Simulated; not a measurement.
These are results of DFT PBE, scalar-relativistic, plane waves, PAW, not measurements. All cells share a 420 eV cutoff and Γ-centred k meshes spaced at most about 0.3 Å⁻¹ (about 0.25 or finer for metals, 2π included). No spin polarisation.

Each guess is relaxed in cell and atoms at zero pressure, on a coarse mesh first where it starts far from rest and then on a converged one. The steps can't lower the symmetry of the start, but it can rise. Energies are static (0 K, no zero-point motion).

Two unrelaxed guesses for Ge3Te2S:

A.

```cif
data_structure
_symmetry_space_group_name_H-M 'P6mm'
_symmetry_Int_Tables_number 183
_cell_length_a 6.2051
_cell_length_b 6.2051
_cell_length_c 4.5830
_cell_angle_alpha 90.000
_cell_angle_beta 90.000
_cell_angle_gamma 120.000
_cell_volume 152.82
loop_
_atom_site_label
_atom_site_type_symbol
_atom_site_symmetry_multiplicity
_atom_site_Wyckoff_symbol
_atom_site_fract_x
_atom_site_fract_y
_atom_site_fract_z
_atom_site_occupancy
Ge1 Ge 3 c 0.00000 0.50000 0.99502 1
Te1 Te 2 b 0.66667 0.33333 0.49615 1
S1 S 1 a 0.00000 0.00000 0.19263 1
```

B.

```cif
data_structure
_symmetry_space_group_name_H-M 'P6/mmm'
_symmetry_Int_Tables_number 191
_cell_length_a 4.4214
_cell_length_b 4.4214
_cell_length_c 8.8464
_cell_angle_alpha 90.000
_cell_angle_beta 90.000
_cell_angle_gamma 120.000
_cell_volume 149.77
loop_
_atom_site_label
_atom_site_type_symbol
_atom_site_symmetry_multiplicity
_atom_site_Wyckoff_symbol
_atom_site_fract_x
_atom_site_fract_y
_atom_site_fract_z
_atom_site_occupancy
Ge1 Ge 2 c 0.33333 0.66667 0.00000 1
Ge2 Ge 1 b 0.00000 0.00000 0.50000 1
Te1 Te 2 d 0.33333 0.66667 0.50000 1
S1 S 1 a 0.00000 0.00000 0.00000 1
```

Problem. Do they relax into the same structure? If not, which is lower?

Solution. No. B ends lower, by 27 meV/atom. A: P6mm at 25.5 Å³/atom → P6mm at 32.6 Å³/atom; B: P6/mmm at 25.0 Å³/atom → P6/mmm at 24.3 Å³/atom. Counting Ge or Te atoms around S (for each partner element, those within 1.25 times its shortest distance or 1.15 times the sum of covalent radii, where it is the nearest in units of that sum or under 1.3; the shortest distance is added where it is long for a bond), the end of A has S 6 from 3.2 Å and the end of B has S 8 from 2.9 Å. End of A. Conventional cell: a = 6.301 Å, c = 5.691 Å. Ge is surrounded by 2 Te at 2.70 Å, 4 Ge at 3.15 Å and 2 S at 3.17 Å; Te has 3 Ge at 2.70 Å; S is surrounded by 6 Ge at 3.17 Å (long contacts). End of B. Conventional cell: a = 5.409 Å, c = 5.762 Å. Ge on a site of symmetry -6m2 has 2 Te at 2.88 Å, 3 Ge at 3.12 Å and 3 S at 3.12 Å; Te has 2 Ge at 2.88 Å, 3 Te at 3.12 Å and 3 Ge at 3.12 Å; around S lie 2 Ge at 2.88 Å and 6 Ge at 3.12 Å; 1 more site not described.

Ends held by symmetry can be saddle points. Neither end is the lowest form computed: that has space group P-4m2 (No. 115) and lies 144 meV/atom below the better end. Even the lowest of the cells shown lies +0.27 eV/atom against the elements. For metals, differences of a few meV/atom aren't resolved. Weakly bound directions are ill-defined at this level, which has no dispersion term (P6mm), and this can change margins and order among such cells. Spin–orbit coupling, which can matter for Te, is left out. Some types were kept out of the candidates beforehand, so the set may lack a known form.
